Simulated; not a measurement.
CuPt: relaxed-ion elastic tensor

These are results of DFT PBE, scalar-relativistic, plane waves, PAW, not measurements. Cutoff 420 eV, 24×24×24 k-points (Γ-centred), Fermi-Dirac smearing of 0.15 eV. No spin polarisation.

Equilibrium structure at this level:
```yaml
crystal:
  lattice:
    - [1.37095, 0.79152, 4.30800]
    - [-1.37095, 0.79152, 4.30800]
    - [0.00000, -1.58304, 4.30800]
  atoms:
    - { symbol: Cu, position: [0.00000, 0.00000, 0.00000] }
    - { symbol: Pt, position: [0.50000, 0.50000, 0.50000] }
```

The cell has the CuPt (L1_1) type, in a space group that the Crystallography Open Database lists for this formula; it was reached from a generator's guess. In a metal, frequencies and elastic constants depend on the k mesh and the smearing, soft modes and shear constants most. Spin–orbit coupling is left out, which matters for heavy elements.

Task: Give the relaxed-ion elastic constants (GPa, Voigt order xx yy zz yz xz xy, on the Cartesian axes of the cell above).

Result:
```
329.6 137.2 129.6 -21.1   0.0   0.0
137.2 329.6 129.6  21.1   0.0   0.0
129.6 129.6 303.8   0.0   0.0   0.0
-21.1  21.1   0.0  53.8   0.0   0.0
  0.0   0.0   0.0   0.0  53.8 -21.1
  0.0   0.0   0.0   0.0 -21.1  96.2
```

Task: Is the crystal stable against homogeneous strain?

Result: Yes: the least eigenvalue of the tensor is 45.1 GPa.

Task: And the moduli of a polycrystal (Hill averages)?

Result: B = 195 GPa, G = 73 GPa, E = 195 GPa, ν = 0.33.

Timing: the PBE elastic-constant run behind this (2 atoms in its input) needed 19 min of wall time on one thread of Arm Neoverse V2, with a peak memory of 2.2 GiB. Command: `dft run input.yaml --threads 1 --pin off --max-ram 2560MiB --backend cpu --events-out ev --progress --plain --runs-dir out`. The host was shared, and the program was a development build.
